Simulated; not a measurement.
# RbGdS2: what a change of basis.ecutwfc, scf.max_iter does

Computed with a plane-wave PAW code (scalar-relativistic, PAW set soft_2): r2SCAN, collinear spin, 500 eV cutoff, k-mesh 9×9×9. These are the settings of the reference run.

Cell:

```
Rb Gd S
1.0
     2.05698    1.18760    7.65590
    -2.05698    1.18760    7.65590
     0.00000   -2.37520    7.65590
Rb Gd S
1 1 2
Direct
  0.50000 0.50000 0.50000
  0.00000 0.00000 0.00000
  0.26871 0.26871 0.26871
  0.73129 0.73129 0.73129
```

The reference run of this cell is solved again as a single point with these keys changed:

| key | reference run | changed run |
| --- | --- | --- |
| basis.ecutwfc | 500 | 400 K |
| scf.max_iter | not typed | 60 |

Question: How far do the results move?

Answer: It is refused before the calculation starts. Message: Error: inconsistent input (basis.ecutwfc, kpoints): the smallest per-k basis holds n_pw = 0 plane waves (k-point 1, counted from 0 among those solved) but the deck needs at least 24 band(s) per channel, and no run solves more bands than the smallest per-k basis has plane waves; raise basis.ecutwfc until the smallest per-k basis, which caps the automatic band count, holds at least 24 plane waves
